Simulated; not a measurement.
## How far is PAW off for CuO?

```xyz
2
Lattice="0.0000 2.2618 2.2618 2.2618 0.0000 2.2618 2.2618 2.2618 0.0000" Properties=species:S:1:pos:R:3 pbc="T T T"
Cu    0.0000    0.0000    0.0000
O     1.1309    1.1309    1.1309
```

Atoms are numbered in the order listed.

The structure comes from a relaxation in the same program, started in the zincblende type, and has space group F-43m. Whether it is a known phase or the ground state wasn't checked.

All numbers are computed: DFT, PBE, PAW with the program's default frozen-core files, scalar-relativistic; DFT, PBE, all-electron PAW with datasets made for the crystal, scalar-relativistic; DFT, PBE, all-electron LAPW, scalar-relativistic.

For PAW: a Γ-centred 16×16×16 k mesh, Fermi–Dirac smearing of 0.05 eV, cutoff 420 eV, no spin polarisation. The crystal-made all-electron datasets (AE datasets) take a cutoff of 460 eV at this cell. LAPW targets a basis error of 1 meV/atom. The runs share mesh, smearing and spin set-up. Plane-wave (PAW) pressures include the program's estimate of the Pulay term.

Stress and pressure are positive in compression.

Levels count from the Fermi level.

```json
{"quantity": "pressure (GPa)", "PAW": "?", "AE datasets": "0.05", "LAPW": "0.05"}
{"quantity": "highest filled level at Γ (eV)", "PAW": "-2.026", "AE datasets": "-2.026", "LAPW": "-2.026"}
{"quantity": "lowest empty level at Γ (eV)", "PAW": "0.800", "AE datasets": "0.799", "LAPW": "0.799"}
{"quantity": "highest filled level at W (eV)", "PAW": "-0.597", "AE datasets": "-0.596", "LAPW": "-0.596"}
{"quantity": "lowest empty level at W (eV)", "PAW": "7.598", "AE datasets": "7.596", "LAPW": "7.596"}
{"quantity": "highest filled level at U (eV)", "PAW": "-0.695", "AE datasets": "-0.694", "LAPW": "-0.694"}
{"quantity": "lowest empty level at U (eV)", "PAW": "7.121", "AE datasets": "7.119", "LAPW": "7.119"}
```

Q: Fill in "PAW" for the row "pressure (GPa)".

A: 0.01.

Timing: 3 timed runs behind this (inputs of 2 atoms) took 22 to 57 s of wall time each, on one thread of AMD EPYC 7R43 (Zen 3). Launch command: `dft run input.yaml --threads 1 --pin off --max-ram 2048MiB --backend cpu --events-out ev --progress --plain --runs-dir out`. The hosts were shared with other jobs. The program was a development build.
